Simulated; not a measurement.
**²⁰⁹Bi nuclear quadrupole resonance in BaBiO₃**

Cell: a COD entry, its atoms then relaxed with PBE in this cell.

Space group C2/m (No. 12); a = 10.6206, b = 6.1322, c = 6.1851 Å, β = 125.39°.

```csv
site,Wyckoff,site symmetry,x,y,z
Ba,4i,m,0.2493,0.0000,0.7411
Bi3,2a,2/m,0.0000,0.0000,0.0000
Bi4,2d,2/m,0.5000,0.0000,0.5000
O5,4i,m,0.2593,0.0000,0.1786
O7,8j,1,0.4550,0.7564,0.6949
```

One atom of each set is listed; the run and its k-mesh use a cell of 10 atoms with edges of 6.13, 6.13, 6.19 Å.

Method: Kohn–Sham DFT, r2SCAN, plane waves and PAW, scalar-relativistic, 500 eV cutoff, Γ-centred 9×9×9 k-points, Fermi–Dirac smearing 0.05 eV.

²⁰⁹Bi: I = 9/2, Q = -516.0 mb (year-2017 value). Static lattice, zero field.

Problem. Predict the zero-field ²⁰⁹Bi lines of each site.

Solution. For I = 9/2 and η = 0 the lines are |C_Q|/24 times 1, 2, 3 and 4; η shifts the lowest up most.

```tsv
site	atoms	V_zz (10²¹ V/m²)	C_Q (MHz)	η	line frequencies (MHz)
Bi3	1	-1.81	22.6	0.16	1.13, 1.83, 2.81, 3.75
Bi4	1	-1.71	21.3	0.03	0.893, 1.77, 2.66, 3.55
```

Spin–orbit coupling is left out, which by the program's warning shifts gradients at and beside heavy atoms such as Bi by some per cent, and by up to a factor of two. Newer work puts Q(²⁰⁹Bi) near −420 mb, which would lower these couplings by about a fifth. With a gap of 0.3 eV under a smearing of 0.05 eV the band edges are partly filled, so small gradients can hang on the smearing and the k-mesh.

Run time: the run behind this (10 atoms in its input) took 33 s on 4 threads of Intel Xeon 6975P-C (Granite Rapids), with a peak memory of 2.1 GiB. Launch command: `dft run input.yaml --threads 4 --pin off --max-ram 10240MiB --backend cpu --events-out ev --progress --plain --runs-dir out`. The host was shared, and the program was a development build.
